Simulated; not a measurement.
## Relaxation path: GaAs (wurtzite type)

DFT, PBE, PAW with the program's default frozen-core files, scalar-relativistic; a Γ-centred 9×9×5 k mesh, Fermi–Dirac smearing of 0.05 eV, no spin polarisation. The run relaxes cell and atoms at a target pressure of 6.1 GPa.

Command: `dft run input.yaml --threads 1 --pin off --max-ram 3584MiB --backend cpu --events-out ev --progress --plain --runs-dir out` It took 44 s on 1 thread of Arm Neoverse V2, with other jobs on the host, peak memory 0.37 GiB.

```yaml
crystal:
  lattice:
    - [3.9244862484, 0.0, 0.0]
    - [-1.9622431242, 3.3987047879, 0.0]
    - [0.0, 0.0, 6.3969125849]
  atoms:
    - { symbol: Ga, position: [0.3333333333, 0.6666666667, 0.0] }
    - { symbol: Ga, position: [0.6666666667, 0.3333333333, 0.5] }
    - { symbol: As, position: [0.3333333333, 0.6666666667, 0.376] }
    - { symbol: As, position: [0.6666666667, 0.3333333333, 0.876] }
kpoints:
  mp_grid: { grid: [9, 9, 5] }
scf:
  occupations: { method: fermi_dirac, width: 0.05 }
hamiltonian:
  xc: pbe
  pseudopotentials: { kind: paw }
output:
  forces: true
  stress: true
  eigenvalues: true
relax:
  f_tol: 0.005
  max_steps: 40
  cell: { p_target: 6.1, stress_tol: 0.03 }
```

Each step lists its enthalpy F + pV a cell above the last geometry, the pressure, the cell vectors (Å), and Cartesian positions (Å) with forces (eV/Å).

The first step:

```
step 1  dH = 15.91 meV  P = 8.20 GPa
  cell 3.9245 0.0000 0.0000  -1.9622 3.3987 0.0000  0.0000 0.0000 6.3969
  Ga 0.0000 2.2658 0.0000   0.0000 0.0000 0.0380
  Ga 1.9622 1.1329 3.1985   0.0000 0.0000 0.0380
  As 0.0000 2.2658 2.4052   0.0000 0.0000 -0.0380
  As 1.9622 1.1329 5.6037   0.0000 0.0000 -0.0380
```

Where does the relaxation end, and by which steps?

After 4 geometries, with conventional a, b, c = 3.938, 3.938, 6.499 Å, at 21.814 Å³/atom (+2.27 % against the start) in space group P6_3mc, with a shortest distance of 2.417 Å. The further steps:
```
step 2  dH = 0.80 meV  P = 6.20 GPa
  cell 3.9288 0.0000 0.0000  -1.9644 3.4024 0.0000  0.0000 0.0000 6.5191
  Ga 0.0000 2.2683 0.0125   0.0000 0.0000 -0.0327
  Ga 1.9644 1.1341 3.2721   0.0000 0.0000 -0.0327
  As 0.0000 2.2683 2.4387   0.0000 0.0000 0.0327
  As 1.9644 1.1341 5.6983   0.0000 0.0000 0.0327
step 3  dH = 0.00 meV  P = 6.10 GPa
  cell 3.9377 0.0000 0.0000  -1.9689 3.4102 0.0000  0.0000 0.0000 6.4980
  Ga 0.0000 2.2734 0.0084   0.0000 0.0000 -0.0059
  Ga 1.9689 1.1367 3.2574   0.0000 0.0000 -0.0059
  As 0.0000 2.2734 2.4349   0.0000 0.0000 0.0059
  As 1.9689 1.1367 5.6839   0.0000 0.0000 0.0059
step 4  dH = 0.00 meV  P = 6.10 GPa
  cell 3.9375 0.0000 0.0000  -1.9688 3.4100 0.0000  0.0000 0.0000 6.4987
  Ga 0.0000 2.2733 0.0080   0.0000 0.0000 0.0024
  Ga 1.9688 1.1367 3.2574   0.0000 0.0000 0.0024
  As 0.0000 2.2733 2.4355   0.0000 0.0000 -0.0024
  As 1.9688 1.1367 5.6848   0.0000 0.0000 -0.0024
step 5  dH = -0.46 meV  P = 6.10 GPa  (same geometry on a basis chosen anew; earlier energies don't compare to the last digit)
  cell 3.9375 0.0000 0.0000  -1.9688 3.4100 0.0000  0.0000 0.0000 6.4987
  Ga 0.0000 2.2733 0.0080   0.0000 0.0000 0.0024
  Ga 1.9688 1.1367 3.2574   0.0000 0.0000 0.0024
  As 0.0000 2.2733 2.4355   0.0000 0.0000 -0.0024
  As 1.9688 1.1367 5.6848   0.0000 0.0000 -0.0024
```
